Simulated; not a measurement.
Computed with DFT PBE, scalar-relativistic, plane waves, PAW. Settings: cutoff 420 eV, Γ-centred meshes spaced at most about 0.3 Å⁻¹, and about 0.25 Å⁻¹ or finer for metals (2π included), Gaussian smearing. No spin polarisation.

Formation energies are uncorrected and refer to the elements' standard structures at the same level.

Temperature and zero-point effects are left out. The comparison covers the computed candidates alone. These runs have no spin–orbit coupling, which can matter for Te. The reference forms of Se and Te are held partly by dispersion forces, which this level lacks.

A search for TePd2Se5 gave 4 distinct relaxed structures. Coordination counts Se atoms around Pd and Te (those within 1.25 times the shortest such distance or 1.15 times the sum of covalent radii, 1.27 where that leaves under three; the shortest distance is added where it exceeds 1.18 times the sum of covalent radii). Cells relaxed within their symmetry can be saddle points.

Question: What is the best candidate for TePd2Se5?

Answer: The one with space group Cmcm (No. 63), reached from: a cell proposed by chemical analogy. It has a = 3.794 Å, b = 11.957 Å, c = 15.997 Å, 22.7 Å³/atom, no gap on the mesh. Te is surrounded by 4 Se at 2.79–2.85 Å; Pd is surrounded by 6 Se at 2.54–2.67 Å; around Se on a site of symmetry m lie 2 Pd at 2.54 Å, 1 Se at 2.72 Å and 1 Te at 2.79 Å; Se on a site of symmetry m2m is surrounded by 2 Pd at 2.67 Å and 2 Te at 2.85 Å; 1 more site not described. Its energy over the elements is −0.12 eV/atom. Whether it is stable depends on the other phases of the system, which aren't compared here. An observed structure of this formula, if there is one, may be missing.

```xyz
16
Lattice="1.8968 -5.9785 0.0000 1.8968 5.9785 0.0000 0.0000 0.0000 15.9966" Properties=species:S:1:pos:R:3 pbc="T T T"
Te    1.8968   -0.4725    3.9992
Te    1.8968    0.4725   11.9975
Pd    1.8968   -3.9688    1.3566
Pd    1.8968   -3.9688    6.6417
Pd    1.8968    3.9688    9.3549
Pd    1.8968    3.9688   14.6400
Se    1.8968    0.3206    6.6773
Se    1.8968    0.3206    1.3210
Se    1.8968   -4.3247    3.9992
Se    1.8968    3.7015    1.2609
Se    1.8968    3.7015    6.7375
Se    1.8968   -0.3206    9.3193
Se    1.8968   -0.3206   14.6756
Se    1.8968    4.3247   11.9975
Se    1.8968   -3.7015   14.7358
Se    1.8968   -3.7015    9.2592
```

Question: How much higher is the P-3m1 structure with 23.8 Å³/atom and coordination Te 6, Pd 6 (reached from: a cell proposed by chemical analogy)?

Answer: 15 meV/atom. It has no gap on its mesh.

Question: How much higher is the P-6m2 structure with 21.7 Å³/atom and coordination Te 6 from 3.1 Å, Pd 6 (reached from: random cell)?

Answer: 106 meV/atom. It has no gap on its mesh.
